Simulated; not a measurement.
Theory: DFT PBE, scalar-relativistic, plane waves, PAW. All cells share a 420 eV cutoff and Γ-centred k meshes spaced about 0.3 Å⁻¹ or finer (0.25 for metals, 2π included). No spin polarisation.

Structures of Rb2Se3I, relaxed with PBE:

A. Space group C2 (No. 5), monoclinic, a = 6.082 Å, b = 12.321 Å, c = 7.368 Å, β = 92.3°. Rb on its first site is surrounded by 7 Se at 3.52–3.89 Å and 2 I at 3.69 Å; around Rb on its second site lie 2 Se at 3.69 Å, 3 I at 3.82–3.86 Å and 2 Se at 3.94 Å; Se on a site of symmetry 2 is surrounded by 2 Se at 2.49 Å and 5 Rb at 3.69–3.89 Å; around I lie 5 Rb at 3.69–3.86 Å; 1 more site not described.

B. Space group P-3m1 (No. 164), trigonal, a = 5.438 Å, c = 10.377 Å. Rb has 3 Se at 3.46 Å and 3 I at 3.78 Å; Se has 4 Se at 2.72 Å and 2 Rb at 3.46 Å; I is surrounded by 6 Rb at 3.78 Å.

With PBE the energies per atom relative to A are: B +57 meV.

**Question.** Does r2SCAN, as single points on these cells at 500 eV, keep the order?

**Answer.** The order stays A < B.

```
cell  group  coarse PBE screen (meV/atom, to 10)  PBE, fine mesh (meV/atom)  r2SCAN at the PBE cell (meV/atom)  r2SCAN pressure (GPa)  gap PBE (eV)  gap r2SCAN (eV)
   A     C2                                    0                          0                                  0                   -0.6          0.00             0.00
   B  P-3m1                                  -20                         57                                 84                   -0.5          0.00             0.00
```

Energies count from A, gaps are read on the mesh, and pressure is positive in compression.

Spin–orbit coupling, which can matter for I, is left out. In C2, P-3m1 an odd number of electrons in the primitive cell allows no gap without spin; a larger cell or a magnetic state could open one. Cells relaxed within their symmetry can be saddle points.

Wall time of the runs, where recorded: r2SCAN single point (2 runs, 6 atoms), 39 s to 3.7 min each on one thread; PBE cell relaxation (2 runs, 6 atoms), 74 s to 13 min each on 1 to 4 threads; PBE phonon run, 14 min on 3 threads. They ran on Arm Neoverse V1. Launch command of the longest: `dft run input.yaml --threads 3 --pin off --max-ram 7680MiB --backend cpu --events-out ev --progress --plain --runs-dir out`. This isn't a like-for-like benchmark. The hosts were shared, and the program was a development build.
